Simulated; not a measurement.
Put Be₃ZnTe₄ in I-42m (No. 121): Be on 4d and 2b; Zn on 2a; Te on 8i. The guess for Be₃ZnTe₄ was made by a generator: species swapped into a database cell of Cu3AsSe4, with Be on the Cu sites, Zn on the As sites and Te on the Se sites.

Method: DFT PBE, scalar-relativistic, plane waves, PAW. Cutoff 420 eV, Γ-centred mesh, Gaussian smearing, no spin polarisation.

The zero of energy is the elements' standard structures at the same level; no fitted shifts are applied.

**Question.** Give the relaxed lattice parameters and positions.

**Answer.**

Space group I-42m (No. 121). a = 5.797 Å, b = 5.797 Å, c = 11.555 Å, α = 90.00°, β = 90.00°, γ = 90.00°
| atom | site | symmetry | x | y | z |
| --- | --- | --- | --- | --- | --- |
| Be | 4d | -4.. | 0.5000 | 0.0000 | 0.2500 |
| Be | 2b | -42m | 0.5000 | 0.5000 | 0.0000 |
| Zn | 2a | -42m | 0.0000 | 0.0000 | 0.0000 |
| Te | 8i | ..m | 0.2641 | 0.7359 | 0.1305 |

Be on a site of symmetry -4 is surrounded by 4 Te at 2.47 Å; Be on a site of symmetry -42m has 4 Te at 2.45 Å; Zn has 4 Te at 2.64 Å; Te has 3 Be at 2.45–2.47 Å and 1 Zn at 2.64 Å. Another local minimum with the same sites may exist.

**Question.** And its energy and gap?

**Answer.** The energy over the elements is −0.375 eV/atom and the gap on the 8×8×8 mesh of the 8-atom cell is 2.02 eV. Whether it is stable depends on the other phases of the system, which aren't compared here.

The last run used Gaussian smearing of 0.02 eV. These runs have no spin–orbit coupling, which can matter for Te. Kohn–Sham gaps at this level usually fall short of measured ones. The missing spin–orbit coupling can work the other way here. The reference form of Te is held partly by dispersion forces, which this level lacks. A later test with randomly moved atoms came back to the same energy, though modes that don't fit the test's cell weren't probed.

Of two of the runs behind this (PBE cell relaxation; inputs of 8 atoms), the shorter took 22 s of wall time and the longer 1.9 min, on one thread of Intel Xeon 6975P-C (Granite Rapids). Launch command: `dft run input.yaml --threads 1 --pin off --max-ram 2560MiB --backend cpu --events-out ev --progress --plain --runs-dir out`. The hosts were shared, so the times are rough. The program was a development build.
